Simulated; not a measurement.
# LuSb (zincblende): equation of state and elastic constants

The task here is to estimate one member of a computed series from the others.

Method: DFT PBE, scalar-relativistic, plane waves, PAW.

1 further run of the same task is left out (it didn't finish).

### The system as given

Symmetry: F-43m, No. 216, cubic system. Conventional cell: a = 6.843 Å, b = 6.843 Å, c = 6.843 Å, α = 90.00°, β = 90.00°, γ = 90.00°. Lu (site symmetry -43m) is surrounded by 4 Sb at 2.96 Å. Around Sb (site symmetry -43m) lie 4 Lu at 2.96 Å.

As a file:

```cif
data_structure
_symmetry_space_group_name_H-M 'P 1'
_symmetry_Int_Tables_number 1
_cell_length_a 4.8387
_cell_length_b 4.8387
_cell_length_c 4.8387
_cell_angle_alpha 60.000
_cell_angle_beta 60.000
_cell_angle_gamma 60.000
_cell_volume 80.11
loop_
_atom_site_label
_atom_site_type_symbol
_atom_site_fract_x
_atom_site_fract_y
_atom_site_fract_z
_atom_site_occupancy
Lu1 Lu 0.00000 0.00000 0.00000 1
Sb1 Sb 0.25000 0.25000 0.25000 1
```

An earlier run at PBE left this cell at 40.054 Å³/atom and 0.00 GPa (10×10×10 mesh).

Volume factors to run: 0.980, 1.020, 0.960, 1.040, 1.070, 1.100, 0.945.

Set-up of the first run:

input.yaml

```yaml
crystal:
  lattice:
    - [0.0, 3.3985244479, 3.3985244479]
    - [3.3985244479, 0.0, 3.3985244479]
    - [3.3985244479, 3.3985244479, 0.0]
  atoms:
    - { symbol: Lu, position: [0.0, 0.0, 0.0] }
    - { symbol: Sb, position: [0.25, 0.25, 0.25] }
basis:
  ecutwfc: 420
  ecutrho_ratio: 4
kpoints:
  mp_grid: { grid: [10, 10, 10] }
hamiltonian:
  xc: pbe
scf:
  occupations: { method: gaussian, width: 0.05 }
output:
  forces: true
  stress: true
  eigenvalues: true
```

Command:

```console
> dft run input.yaml --threads 2 --pin off --max-ram 2662MiB --backend cpu --events-out ev --progress --plain --runs-dir out
```

Among the steps run: Volume × 0.980; Scaling the volume by 1.020; At 0.960 of the relaxed volume; Volume × 1.040; Volume × 1.070; At 1.100 of the relaxed volume; Scaling the volume by 0.945.

One table of the session follows, with a row left open; its other results are not shown here.

It belongs to the step «The fit». 

```
volume (Å³/atom)  energy (meV/atom)  pressure (GPa)  gap (eV)
          37.851              16.19            2.46      1.50
          38.452                  ?               ?         ?
          39.253               2.02            0.82      1.55
          40.054               0.00            0.00      1.57
          40.855               1.88           -0.74      1.60
          41.656               7.29           -1.41      1.62
          42.858              21.31           -2.30      1.65
          44.059              41.55           -3.07      1.67
```

Estimate the missing values for volume (Å³/atom) = 38.452.

Worked estimate for «energy (meV/atom)». A straight line through the neighbours (37.851, 16.19) and (39.253, 2.02) gives 16.19 + (2.02 − 16.19) × (38.452 − 37.851) / (39.253 − 37.851) = 10.12; a parabola fitted to 3 rows on both sides gives 8.46.

As computed: energy (meV/atom): 8.35; pressure (GPa): 1.73; gap (eV): 1.52. In «energy (meV/atom)» the line misses by +1.77 and the parabola by +0.11.

Wall-clock times with 2 atoms in the input, where recorded: PBE single point (8 runs), 4.2 to 31 s each; PBE elastic-constant run, 2.6 min. They ran on 2 threads of Arm Neoverse V2. The times give a sense of scale, and aren't a controlled comparison. The hosts were shared, and the program was a development build.
